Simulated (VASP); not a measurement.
# CdO (Pm-3m) in VASP: a series of runs

One crystal, CdO, is run at these levels: LDA; tasks: relaxation of cell and atoms.

All numbers are computed with VASP 6.6.1; they aren't measurements. Logs are shortened: lines on timing, memory, paths and dates and some standing lists are left out, and cuts for length are marked.

**1. The structure**

Symmetry: Pm-3m, No. 221, cubic system. Conventional cell: a = 2.777 Å, b = 2.777 Å, c = 2.777 Å, α = 90.00°, β = 90.00°, γ = 90.00°. Around Cd (site symmetry m-3m) lie 8 O at 2.40 Å. O (site symmetry m-3m) is surrounded by 8 Cd at 2.40 Å.

The cell was built by a generator and needn't be a form met in nature.

**2. Relaxation of cell and atoms, LDA, target pressure 0.0001 GPa, at which the enthalpy is minimised**

The input, INCAR:

```
ALGO = Normal
EDIFF = 1E-7
EDIFFG = -0.002
ENCUT = 520
IBRION = 2
ISIF = 3
ISMEAR = 0
LASPH = T
LCHARG = F
LREAL = F
LWAVE = F
NELM = 100
NSW = 80
PREC = Accurate
PSTRESS = 0.001
SIGMA = 0.1
```

The input, KPOINTS:

```
k-points
0
Gamma
  14 14 14
```

The input, POSCAR:

```
CdO                                     
1.0
    2.7766025630     -0.0000000000     -0.0000000000
   -0.0000000000      2.7766025630     -0.0000000000
    0.0000000000      0.0000000000      2.7766025630
  Cd              O             
     1     1
Direct
     0.0000000000000000    0.0000000000000000    0.0000000000000000
     0.5000000000000000    0.5000000000000000    0.5000000000000000
```

Potentials or basis: VASP PAW LDA potentials, release 64 (Cd, O).

Command:

```bash
cat potpaw_LDA.64/Cd/POTCAR potpaw_LDA.64/O/POTCAR > POTCAR
mpirun -np 1 vasp_std > vasp.out
```

OUTCAR:

```text
EDIFF = 1E-7
   EDIFFG = -0.002
   ENCUT = 520
   IBRION = 2
   ISIF = 3
   ISMEAR = 0
   LASPH = T
   LREAL = F
   NELM = 100
   NSW = 80
   PREC = Accurate
   PSTRESS = 0.001

 ion  position               nearest neighbor table
   1  0.000  0.000  0.000-   2 2.40   2 2.40   2 2.40   2 2.40   2 2.40   2 2.40   2 2.40   2 2.40

   2  0.500  0.500  0.500-   1 2.40   1 2.40   1 2.40   1 2.40   1 2.40   1 2.40   1 2.40   1 2.40

  LATTYP: Found a simple cubic cell.
 ALAT       =     2.7766025630

  Lattice vectors:

 A1 = (   2.7766025630,   0.0000000000,   0.0000000000)
 A2 = (   0.0000000000,   2.7766025630,   0.0000000000)
 A3 = (   0.0000000000,   0.0000000000,   2.7766025630)

Analysis of symmetry for initial positions (statically):
=====================================================================
 Subroutine PRICEL returns:
 Original cell was already a primitive cell.

 Routine SETGRP: Setting up the symmetry group for a
 simple cubic supercell.

 Subroutine GETGRP returns: Found 48 space group operations
 (whereof 48 operations were pure point group operations)
 out of a pool of 48 trial point group operations.

The static configuration has the point symmetry O_h .

Analysis of symmetry for dynamics (positions and initial velocities):
=====================================================================
 Subroutine PRICEL returns:
 Original cell was already a primitive cell.

 Routine SETGRP: Setting up the symmetry group for a
 simple cubic supercell.

 Subroutine GETGRP returns: Found 48 space group operations
 (whereof 48 operations were pure point group operations)
 out of a pool of 48 trial point group operations.

The dynamic configuration has the point symmetry O_h .

 Subroutine INISYM returns: Found 48 space group operations
 (whereof 48 operations are pure point group operations),
 and found     1 'primitive' translations

----------------------------------------------------------------------------------------

                                     Primitive cell

  volume of cell :      21.4063

  direct lattice vectors                    reciprocal lattice vectors
     2.776602563  0.000000000  0.000000000     0.360152372  0.000000000  0.000000000
     0.000000000  2.776602563  0.000000000     0.000000000  0.360152372  0.000000000
     0.000000000  0.000000000  2.776602563     0.000000000  0.000000000  0.360152372

  length of vectors
     2.776602563  2.776602563  2.776602563     0.360152372  0.360152372  0.360152372

  position of ions in fractional coordinates (direct lattice)
     0.000000000  0.000000000  0.000000000
[... 83 lines left out ...]
   NFREE  =      1    steps in history (QN), initial steepest desc. (CG)
   ISIF   =      3    stress and relaxation
   ISYM   =      2    0-nonsym 1-usesym 2-fastsym
   POTIM  = 0.5000    time-step for ionic-motion
   TEBEG  =    0.0;   TEEND  =   0.0 temperature during run
   PSTRESS=    0.0 pullay stress
   NELECT =      18.0000    total number of electrons
   NUPDOWN=      -1.0000    fix difference up-down
   EMIN   =  10.00;   EMAX   =-10.00  energy-range for DOS
   EFERMI =   0.00;   METHOD = LEGACY
   ISMEAR =     0;   SIGMA  =   0.10  broadening in eV -4-tet -1-fermi 0-gaus
   EFERMI_NEDOS =   21; number of points for ismear=-14 and -15
   IALGO  =     38    algorithm
   IMIX   =      4    mixing-type and parameters
     AMIX     =   0.40;   BMIX     =  1.00
     AMIX_MAG =   1.60;   BMIX_MAG =  1.00
  volume/ion in A,a.u.               =      10.70        72.23
  Fermi-wavevector in a.u.,A,eV,Ry     =   1.545202  2.920008 32.485942  2.387649
  Thomas-Fermi vector in A             =   2.650614
   LORBIT       =      0    0 simple, 1 ext, 2 COOP (PROOUT), +10 PAW based schemes
   GGA     = CA    functional components
   LHFCALC =     F    Hartree Fock is set to
   AEXX    =    0.0000 exact exchange contribution
   IVDW    =     0    specifies the selected vdW correction
   LEPSILON=     F    determine dielectric tensor
   LRPA    =     F    only Hartree local field effects (RPA)
 conjugate gradient relaxation of ions
 non-spin polarized calculation
 Gauss-broadening in eV      SIGMA  =   0.10
  energy-cutoff  :      520.00
  volume of cell :       21.41
 maximum number of plane-waves:       591
 NGX is ok and might be reduce to    24
   NGX = 11   NGY = 11   NGZ = 11

--------------------------------------- Ionic step        1  -------------------------------------------

 number of electron      18.0000002 magnetization

 Free energy of the ion-electron system (eV)
  ---------------------------------------------------
  ext. energy  EPLUGINS =         0.00000000
  ---------------------------------------------------
  free energy    TOTEN  =        -8.48788172 eV

  energy without entropy =       -8.48727637  energy(sigma->0) =       -8.48757904

 E-fermi :   3.7768     XC(G=0): -13.4396

 val. band max:        3.7406594674   @ k =   0.5000   0.0000   0.0000
 cond. band min:       4.0382154243   @ k =   0.0714   0.0714   0.0000
 fundamental gap:      0.2975559569
 Fermi energy:         3.7767633154

 k-point     1 :       0.0000    0.0000    0.0000
  band No.  band energies     occupation
      1     -14.3959      2.00000
      2      -5.0702      2.00000
      3      -5.0702      2.00000
      4      -2.8518      2.00000
      5      -2.8518      2.00000
      6      -2.8518      2.00000
      7       2.2473      2.00000
      8       2.2473      2.00000
      9       2.2473      2.00000
     10       2.6865      2.00000
     11      18.7386      0.00000
     12      18.7386      0.00000
     13      21.4182      0.00000
[... 477 lines left out ...]
  energy  without entropy=       -8.5851760217  energy(sigma->0) =       -8.58564289

  enthalpy is  TOTEN    =        -8.5860952032 eV   P V=        0.0000145597

[... ionic steps 4 to 17 ...]

--------------------------------------- Ionic step       18  -------------------------------------------

 number of electron      18.0000007 magnetization

------------------------ aborting loop because EDIFF is reached ----------------------------------------
[... 71 lines left out ...]
--------------------------------------- Ionic step       20  -------------------------------------------

 number of electron      18.0000007 magnetization

 Free energy of the ion-electron system (eV)
  ---------------------------------------------------
  ext. energy  EPLUGINS =         0.00000000
  ---------------------------------------------------
  free energy    TOTEN  =        -8.58612468 eV

  energy without entropy =       -8.58520017  energy(sigma->0) =       -8.58566243

 E-fermi :   2.8936     XC(G=0): -12.9416

 val. band max:        2.8569682889   @ k =   0.5000   0.0000   0.0000
 cond. band min:       2.9648615957   @ k =   0.0714   0.0714   0.0000
 fundamental gap:      0.1078933068
 Fermi energy:         2.8936362838

 k-point     1 :       0.0000    0.0000    0.0000
  band No.  band energies     occupation
      1     -14.5970      2.00000
      2      -5.5815      2.00000
      3      -5.5815      2.00000
      4      -3.7185      2.00000
      5      -3.7185      2.00000
      6      -3.7185      2.00000
      7       1.4580      2.00000
      8       1.6114      2.00000
      9       1.6114      2.00000
     10       1.6114      2.00000
     11      17.3229      0.00000
     12      17.3229      0.00000
     13      19.4213      0.00000
[... 401 lines left out ...]
  energy  without entropy=       -8.5852001733  energy(sigma->0) =       -8.58566243

  enthalpy is  TOTEN    =        -8.5861101360 eV   P V=        0.0000145438

 reached required accuracy - stopping structural energy minimisation
```

CONTCAR:

```text
CdO
   1.00000000000000
     2.8562511136175130   -0.0000000000000000    0.0000000000000000
    -0.0000000000000000    2.8562511136175130    0.0000000000000001
    -0.0000000000000000   -0.0000000000000001    2.8562511136175130
  Cd              O
     1     1
Direct
     0.0000000000000000    0.0000000000000000    0.0000000000000000
     0.5000000000000000    0.5000000000000000    0.5000000000000000

  0.00000000E+00  0.00000000E+00  0.00000000E+00
  0.00000000E+00  0.00000000E+00  0.00000000E+00
```

Wall time 53 s (1 thread of Intel Xeon 6975P-C (Granite Rapids), shared host); peak memory 0.16 GiB.

What came out:

| Item | Value |
| --- | --- |
| Free energy | -8.5861 eV |
| Relaxed volume | 11.65 Å³/atom |
| Relaxed cell | a = 2.856 Å, b = 2.856 Å, c = 2.856 Å, α = 90.00°, β = 90.00°, γ = 90.00° |
| Space group after relaxing (to 0.05 Å) | Pm-3m (No. 221) |
| Energy change on relaxing (the enthalpy is what falls) | -49.1 meV/atom |
| Ionic steps | 20 |
| Pressure after relaxing | 0.0 GPa |
| Band gap on the k mesh | none (metal or under the smearing width) |

Step by step:
| step | energy change (eV) | largest force (eV/Å) | pressure (GPa) | volume (Å³) |
| --- | --- | --- | --- | --- |
| 1 | 0.0000 | 0.0000 | 17.98 | 21.41 |
| 2 | -0.0146 | 0.0000 | -12.17 | 25.35 |
| 3 | -0.0982 | 0.0000 | -0.20 | 23.33 |
| 4 | -0.0982 | 0.0000 | 0.10 | 23.29 |
| 5 | -0.0982 | 0.0000 | 0.11 | 23.29 |
| 6 | -0.0982 | 0.0000 | 0.11 | 23.29 |
| 7 | -0.0982 | 0.0000 | 0.10 | 23.29 |
| 8 | -0.0982 | 0.0000 | 0.10 | 23.29 |
| 9 | -0.0982 | 0.0000 | 0.10 | 23.29 |
| 10 | -0.0982 | 0.0000 | 0.10 | 23.29 |
| 11 | -0.0982 | 0.0000 | 0.10 | 23.29 |
| 12 | -0.0982 | 0.0000 | 0.10 | 23.29 |
| 13 | -0.0982 | 0.0000 | 0.10 | 23.29 |
| 14 | -0.0982 | 0.0000 | 0.11 | 23.29 |
| 15 | -0.0982 | 0.0000 | 0.11 | 23.29 |
| 16 | -0.0982 | 0.0000 | 0.09 | 23.29 |
| 17 | -0.0982 | 0.0000 | 0.07 | 23.29 |
| 18 | -0.0982 | 0.0000 | 0.03 | 23.30 |
| 19 | -0.0982 | 0.0000 | -0.03 | 23.31 |
| 20 | -0.0982 | 0.0000 | 0.01 | 23.30 |

Final structure:
```yaml
crystal:
  lattice:
    - [2.85625, 0.00000, 0.00000]
    - [0.00000, 2.85625, 0.00000]
    - [0.00000, 0.00000, 2.85625]
  atoms:
    - { symbol: Cd, position: [0.00000, 0.00000, 0.00000] }
    - { symbol: O, position: [0.50000, 0.50000, 0.50000] }
```

Caveat: the cell is relaxed towards a set pressure, so the enthalpy falls and the energy may rise.

**3. Relaxation of cell and atoms, LDA, target pressure 0.0001 GPa, at which the enthalpy is minimised**

This run uses another cell than the first one, of 11.65 Å³/atom, 1.089 times its volume.

INCAR is that of step 2.

KPOINTS is that of step 2.

The input, POSCAR:

```
CdO                                     
1.0
    2.8562511136     -0.0000000000      0.0000000000
   -0.0000000000      2.8562511136      0.0000000000
   -0.0000000000     -0.0000000000      2.8562511136
  Cd              O             
     1     1
Direct
     0.0000000000000000    0.0000000000000000    0.0000000000000000
     0.5000000000000000    0.5000000000000000    0.5000000000000000
```

Potentials or basis: VASP PAW LDA potentials, release 64 (Cd, O).

Command:

```bash
cat potpaw_LDA.64/Cd/POTCAR potpaw_LDA.64/O/POTCAR > POTCAR
mpirun -np 1 vasp_std > vasp.out
```

OUTCAR:

```text
EDIFF = 1E-7
   EDIFFG = -0.002
   ENCUT = 520
   IBRION = 2
   ISIF = 3
   ISMEAR = 0
   LASPH = T
   LREAL = F
   NELM = 100
   NSW = 80
   PREC = Accurate
   PSTRESS = 0.001

 ion  position               nearest neighbor table
   1  0.000  0.000  0.000-   2 2.47   2 2.47   2 2.47   2 2.47   2 2.47   2 2.47   2 2.47   2 2.47

   2  0.500  0.500  0.500-   1 2.47   1 2.47   1 2.47   1 2.47   1 2.47   1 2.47   1 2.47   1 2.47

  LATTYP: Found a simple cubic cell.
 ALAT       =     2.8562511136

  Lattice vectors:

 A1 = (   2.8562511136,   0.0000000000,   0.0000000000)
 A2 = (   0.0000000000,   2.8562511136,   0.0000000000)
 A3 = (   0.0000000000,   0.0000000000,   2.8562511136)

Analysis of symmetry for initial positions (statically):
=====================================================================
 Subroutine PRICEL returns:
 Original cell was already a primitive cell.

 Routine SETGRP: Setting up the symmetry group for a
 simple cubic supercell.

 Subroutine GETGRP returns: Found 48 space group operations
 (whereof 48 operations were pure point group operations)
 out of a pool of 48 trial point group operations.

The static configuration has the point symmetry O_h .

[... 171 lines left out ...]
  Total        0.0215027      0.0215027      0.0215027      0.0000000      0.0000000     -0.0000000
  in kB        1.4784740      1.4784740      1.4784740      0.0000000      0.0000000     -0.0000000
  external PRESSURE =       1.4774740 kB  Pullay stress =       0.0010000 kB
[... 63 lines left out ...]
--------------------------------------- Ionic step        3  -------------------------------------------

 number of electron      18.0000007 magnetization

 Free energy of the ion-electron system (eV)
  ---------------------------------------------------
  ext. energy  EPLUGINS =         0.00000000
  ---------------------------------------------------
  free energy    TOTEN  =        -8.58863365 eV

  energy without entropy =       -8.58769940  energy(sigma->0) =       -8.58816652

 E-fermi :   2.8841     XC(G=0): -12.9360

 val. band max:        2.8477227862   @ k =   0.5000   0.0000   0.0000
 cond. band min:       2.9534961647   @ k =   0.0714   0.0714   0.0000
 fundamental gap:      0.1057733784
 Fermi energy:         2.8841322163

 k-point     1 :       0.0000    0.0000    0.0000
  band No.  band energies     occupation
      1     -14.5996      2.00000
      2      -5.5874      2.00000
      3      -5.5874      2.00000
      4      -3.7282      2.00000
      5      -3.7282      2.00000
      6      -3.7282      2.00000
      7       1.4447      2.00000
      8       1.6047      2.00000
      9       1.6047      2.00000
     10       1.6047      2.00000
     11      17.3066      0.00000
     12      17.3066      0.00000
     13      19.3982      0.00000
[... 354 lines left out ...]
  band No.  band energies     occupation
      1     -13.6581      2.00000
      2      -5.3553      2.00000
      3      -4.7861      2.00000
      4      -4.4384      2.00000
      5      -4.3232      2.00000
      6      -3.9125      2.00000
      7      -1.4379      2.00000
      8       0.7136      2.00000
      9       2.5836      1.99998
     10       6.9986      0.00000
     11      11.0288      0.00000
     12      14.5220      0.00000
     13      18.8130      0.00000

 [... further k-points ...]
[... 5 lines left out ...]
  --------------------------------------------------------------------------------------
  -------------------------------------------------------------------------------------
  Total       -0.0008293     -0.0008293     -0.0008293     -0.0000000     -0.0000000      0.0000000
  in kB       -0.0569667     -0.0569667     -0.0569667     -0.0000000     -0.0000000      0.0000000
  external PRESSURE =      -0.0579667 kB  Pullay stress =       0.0010000 kB
[... 21 lines left out ...]
  energy  without entropy=       -8.5876993973  energy(sigma->0) =       -8.58816652

  enthalpy is  TOTEN    =        -8.5886190892 eV   P V=        0.0000145581

 reached required accuracy - stopping structural energy minimisation
```

Run time: 17 s. Hardware: 1 thread of Intel Xeon 6975P-C (Granite Rapids), shared host; peak memory 0.16 GiB.

What came out:

```
Free energy                                            : -8.5886 eV
Relaxed volume                                         : 11.66 Å³/atom
Relaxed cell                                           : a = 2.857 Å, b = 2.857 Å, c = 2.857 Å, α = 90.00°, β = 90.00°, γ = 90.00°
Space group after relaxing (to 0.05 Å)                 : Pm-3m (No. 221)
Energy change on relaxing (the enthalpy is what falls) : -0.0 meV/atom
Ionic steps                                            : 3
Pressure after relaxing                                : 0.0 GPa
Band gap on the k mesh                                 : none (metal or under the smearing width)
```

Final structure:
```
Cd O
1.0
     2.85718    0.00000    0.00000
     0.00000    2.85718    0.00000
     0.00000    0.00000    2.85718
Cd O
1 1
Direct
  0.00000 0.00000 0.00000
  0.50000 0.50000 0.50000
```

Caveat: the cell is relaxed towards a set pressure, so the enthalpy falls and the energy may rise.

**4. Relaxation of cell and atoms, LDA, target pressure 150 GPa, at which the enthalpy is minimised**

This run uses another cell than the first one, of 8.55 Å³/atom, 0.799 times its volume.

INCAR, as its differences from that of step 3:

```diff
@@ -14,3 +14,3 @@
 PREC = Accurate
-PSTRESS = 0.001
+PSTRESS = 1500
 SIGMA = 0.1
```

KPOINTS is that of step 3.

The input, POSCAR:

```
CdO                                     
1.0
    2.5767857951     -0.0000000000     -0.0000000000
   -0.0000000000      2.5767857951     -0.0000000000
   -0.0000000000     -0.0000000000      2.5767857951
  Cd              O             
     1     1
Direct
     0.0000000000000000    0.0000000000000000    0.0000000000000000
     0.5000000000000000    0.5000000000000000    0.5000000000000000
```

Command:

```bash
cat potpaw_LDA.64/Cd/POTCAR potpaw_LDA.64/O/POTCAR > POTCAR
mpirun -np 1 vasp_std > vasp.out
```

Wall time 37 s (1 thread of Intel Xeon 6975P-C (Granite Rapids), shared host); peak memory 0.15 GiB.

It converged, with:

* Free energy: -6.2516 eV
* Relaxed volume: 8.11 Å³/atom
* Relaxed cell: a = 2.532 Å, b = 2.532 Å, c = 2.532 Å, α = 90.00°, β = 90.00°, γ = 90.00°
* Space group after relaxing (to 0.05 Å): Pm-3m (No. 221)
* Energy change on relaxing (the enthalpy is what falls): +359.6 meV/atom
* Ionic steps: 8
* Pressure after relaxing: 150.0 GPa
* Band gap on the k mesh: 0.58 eV, indirect (least direct gap 3.21 eV)

The path:
| step | energy change (eV) | largest force (eV/Å) | pressure (GPa) | volume (Å³) |
| --- | --- | --- | --- | --- |
| 1 | 0.0000 | 0.0000 | 112.46 | 17.11 |
| 2 | 7.0357 | 0.0000 | 470.08 | 12.61 |
| 3 | 0.6305 | 0.0000 | 145.43 | 16.32 |
| 4 | 0.6976 | 0.0000 | 148.93 | 16.25 |
| 5 | 0.7181 | 0.0000 | 149.91 | 16.23 |
| 6 | 0.7344 | 0.0000 | 150.75 | 16.21 |
| 7 | 0.6649 | 0.0000 | 147.15 | 16.28 |
| 8 | 0.7191 | 0.0000 | 150.03 | 16.23 |

Final structure:
```
Cd O
1.0
     2.53166    0.00000    0.00000
     0.00000    2.53166    0.00000
     0.00000    0.00000    2.53166
Cd O
1 1
Direct
  0.00000 0.00000 0.00000
  0.50000 0.50000 0.50000
```

Levels at points of the mesh, in eV from the valence-band top:
| k point | band 5 | band 6 | band 7 | band 8 | band 9 | band 10 | band 11 | band 12 | band 13 |
| --- | --- | --- | --- | --- | --- | --- | --- | --- | --- |
| (0.00, 0.00, 0.00) | -6.94 | -6.94 | -2.64 | -2.64 | -2.64 | 0.58 | 16.74 | 16.74 | 21.77 |
| (0.50, 0.00, 0.00) | -9.01 | -6.80 | -4.80 | 0.00 | 0.00 | 6.43 | 9.06 | 14.63 | 17.98 |
| (0.50, 0.50, 0.00) | -7.10 | -7.09 | -7.09 | -5.95 | -1.44 | 5.45 | 12.02 | 12.02 | 18.39 |
| (0.50, 0.50, 0.50) | -5.87 | -5.87 | -0.53 | -0.53 | -0.53 | 6.07 | 6.07 | 6.07 | 15.94 |

Caveat: the cell is relaxed towards a set pressure, so the enthalpy falls and the energy may rise. LDA gaps usually lie below the measured ones, often by a third to a half.

[end of part 1 of 2]
